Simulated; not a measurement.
## AuCu3-type ScPd3

Method: PBE, scalar-relativistic; no spin polarisation; PAW, 420 eV, Γ-centred 8×8×8 mesh, 0.05 eV Gaussian smearing; PAW files: the program's generated set soft_2.

```xyz
4
Lattice="4.0065 0.0000 0.0000 0.0000 4.0065 0.0000 0.0000 0.0000 4.0065" Properties=species:S:1:pos:R:3 pbc="T T T"
Sc    0.0000    0.0000    0.0000
Pd    0.0000    2.0033    2.0033
Pd    2.0033    2.0033    0.0000
Pd    2.0033    0.0000    2.0033
```

The start was a prototype's sites filled with these elements; the Crystallography Open Database holds the compound in this structure.

The cell is relaxed to zero pressure at this level.

The cell has space group Pm-3m (read at 0.01 Å). In it the stress is -0.02, -0.02, -0.02, 0.00, 0.00, 0.00 GPa and the largest force component 0.000 eV/Å. Each change below starts from this cell, without further relaxation. Stress is in GPa, positive in compression, in the order xx, yy, zz, yz, xz, xy; energies are counted from the cell above and are free energies with the smearing's entropy, which match forces and stress in a metal.

Q: One atom was moved along a Cartesian axis, and these forces appeared. Which atom, and about how far?
```tsv
atom	Fx (eV/Å)	Fy	Fz
Sc1	0.180	0.000	0.000
Pd2	0.316	0.000	0.000
Pd3	-0.506	0.000	0.000
Pd4	0.010	0.000	0.000
```

A: Atom 3 (Pd) is moved by 0.08 Å along x; the energy changes by 20.1 meV per cell.

Q: What happens when atom 2 (Pd) is moved by 0.08 Å along z?

A: The energy changes by 20.1 meV per cell, and the force on it along the shift is -0.506 eV/Å (−F/u = 6.32 eV/Å²). Stress: 0.25, 0.10, 0.21, 0.00, 0.00, 0.00.
| atom | Fx (eV/Å) | Fy | Fz |
| --- | --- | --- | --- |
| Sc1 | 0.000 | 0.000 | 0.180 |
| Pd2 | 0.000 | 0.000 | -0.506 |
| Pd3 | 0.000 | 0.000 | 0.316 |
| Pd4 | 0.000 | 0.000 | 0.010 |
In a harmonic crystal the energy would rise by −½F·u = ½ × 6.32 × 0.08² eV = 20.2 meV, which matches.

Q: What stress follows from an engineering strain of -1 % in zz, atoms carried along?

A: 1.18, 1.18, 2.09, 0.00, 0.00, 0.00 GPa; the energy changes by 4.1 meV per cell.
The change of the stress over the strain gives a clamped-atom stiffness of about 211 GPa for this component, a secant value that lies under the elastic constant in tension and over it in compression, by several per cent for each per cent of strain.
In a harmonic crystal the energy would rise by V(½Cε² − σ₀ε), with σ₀ the stress of the unstrained cell, = 4.2 meV, which matches.

Q: What stress follows from an engineering strain of 3 % in zz, atoms carried along?

A: -3.19, -3.19, -5.56, 0.00, 0.00, 0.00 GPa; the energy changes by 34.5 meV per cell.
The change of the stress over the strain gives a clamped-atom stiffness of about 185 GPa for this component, a secant value that lies under the elastic constant in tension and over it in compression, by several per cent for each per cent of strain.
In a harmonic crystal the energy would rise by V(½Cε² − σ₀ε), with σ₀ the stress of the unstrained cell, = 33.6 meV, which matches.

Q: All atoms and the cell are disturbed at random:
```xyz
4
Lattice="4.0026 -0.0363 0.0099 -0.0363 4.0403 -0.0205 0.0099 -0.0205 3.9875" Properties=species:S:1:pos:R:3 pbc="T T T"
Sc   -0.2064    0.0219    0.1335
Pd    0.2471    2.0264    1.9768
Pd    1.9781    2.0246    0.1284
Pd    1.9573   -0.0893    1.7382
```
Give the energy change, the stress and the forces.

A: 1089.7 meV per cell; stress 10.24, 11.61, 9.52, 2.83, -6.36, 3.12 GPa.
```
atom  Fx (eV/Å)      Fy      Fz
 Sc1      1.179   0.094  -1.474
 Pd2     -2.554  -0.603   1.290
 Pd3      0.847  -0.908  -2.647
 Pd4      0.527   1.417   2.831
```

Q: All atoms and the cell are disturbed at random:
```
CELL_PARAMETERS angstrom
4.00039 -0.00304 0.01002
-0.00304 4.00907 0.01022
0.01002 0.01022 4.04724
ATOMIC_POSITIONS crystal
Sc 0.06366 0.99823 0.01352
Pd 0.98877 0.50481 0.48346
Pd 0.47815 0.49811 0.02733
Pd 0.46942 0.99885 0.47569
```
Give the energy change, the stress and the forces.

A: 522.8 meV per cell; stress 4.60, 4.76, 4.08, -0.49, 0.77, 0.30 GPa.
| atom | Fx (eV/Å) | Fy | Fz |
| --- | --- | --- | --- |
| Sc1 | -1.891 | 0.057 | -0.811 |
| Pd2 | -0.520 | -0.169 | 0.949 |
| Pd3 | 1.101 | 0.056 | -1.481 |
| Pd4 | 1.310 | 0.057 | 1.343 |

The displaced-atom forces suggest that the Pd–Pd contacts are stiffer than the Sc–Pd ones. A Pd atom shifted within its Sc–Pd plane meets four contacts of each kind, equally long and equally inclined to the shift, yet passes 0.316 eV/Å to one Pd sublattice and only 0.180 eV/Å to Sc. The other Pd sublattice, whose contacts lie perpendicular to the shift, receives just 0.010 eV/Å, as expected for mainly central forces. The stiffer Pd–Pd contact probably reflects repulsion between nearly filled 4d shells. It doesn't make Sc–Pd bonding weak, since a force constant measures curvature, not bond energy, and hybridisation between early and late transition-metal d states typically stabilises such compounds.

The larger stiffness in compression follows from the steepening of short-range repulsion. Because every atom sits on an inversion centre, uniform strain drives no internal displacement, so the clamped-atom stiffness is also the relaxed one. The positive curvatures support local stability only against the motions tested, not against zone-boundary phonons.

Run times: 7 timed runs behind this (PBE single point; inputs of 4 atoms) took 3.9 to 24 s of wall time each (median 17 s), on 2 threads of Arm Neoverse V1. Launch command: `dft run input.yaml --threads 2 --pin off --max-ram 2662MiB --backend cpu --events-out ev --progress --plain --runs-dir out`. The hosts were shared, so the times are rough. The program was a development build.
